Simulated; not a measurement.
## Ca, beta-Sn type: geometry optimisation

Level of theory: DFT, RPBE, plane waves (420 eV) with PAW, scalar-relativistic. (PAW data from PBE, frozen cores regenerated.)

k-point mesh 10×10×7, Fermi-Dirac smearing 0.1 eV, no spin polarisation. Cell and atoms relax.

Starting structure:

```xyz
2
Lattice="-3.4747 3.4747 1.8972 3.4747 -3.4747 1.8972 3.4747 3.4747 -1.8972" Properties=species:S:1:pos:R:3 pbc="T T T"
Ca    0.0000    0.0000    0.0000
Ca    0.0000    3.4747    0.9486
```

Task: What cell does the relaxation end in?

Result: I4_1/amd with a = 6.966 Å, c = 3.764 Å (c/a = 0.540); 45.67 Å³ per atom against 45.81 at the start (-0.3 %).

Task: How much energy does the relaxation gain?

Result: 0.4 meV per atom.

The k-point mesh keeps fewer symmetry operations than the starting structure has, so the cell can leave it.

Time and hardware: the RPBE relaxation behind this (2 atoms in its input) took 16 s of wall time on 2 threads of Arm Neoverse V2. The host was shared, so the time is rough. The program was a development build.
